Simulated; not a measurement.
## Two states of GaNiF6

```
CELL_PARAMETERS angstrom
2.43888 4.25195 0.00415
-2.46048 4.26442 -0.02197
0.03060 -2.84800 4.36809
ATOMIC_POSITIONS crystal
Ga 0.45443 0.53401 0.49173
Ni 0.95257 0.03679 0.00265
F 0.24061 0.59859 0.73803
F 0.91355 0.20097 0.77701
F 0.60836 0.91150 0.76893
F 0.75590 0.40891 0.23735
F 0.12701 0.74976 0.21666
F 0.38547 0.08584 0.19256
```

The numbers come from plane-wave PAW DFT: PBE, 420 eV, 5×5×4 (shifted by 0, 0, 0.5 steps) k points, fermi-dirac occupations (width 0.1 eV). Nothing was relaxed.

State A: no moments (no spin polarisation). State B: Ni2 up (collinear spin).

Problem. Compare the two self-consistent states.

Solution. State B is lower by 36.0 meV an atom at zero smearing; in free energy at this smearing B lies -29.2 meV an atom from A.

```csv
state,free energy (meV/atom),largest moment in a small sphere (μB),net moment (μB/cell),gap on mesh (eV),pressure (GPa),largest force (eV/Å)
A,29.2,0.00,0.00,metal,9.8,6.13
B,0.0,0.72,1.00,0.14,9.7,6.23
```

Origin: a cell with some sites substituted, so it need not be a known compound. Caveats: semilocal functionals often miss the gap of such magnets; the k mesh is coarse if the cell is a metal; atoms or cell far from equilibrium; the gap is not wide against the smearing; odd electron count without spin polarisation, so a magnetic state may lie lower; the Fermi level lies in a narrow band between gaps, which spin or distortion may split.

Of two timed runs behind this (inputs of 8 atoms), the shorter took 87 s of wall time and the longer 2.6 min, on one thread (processor not recorded). The program was a development build.
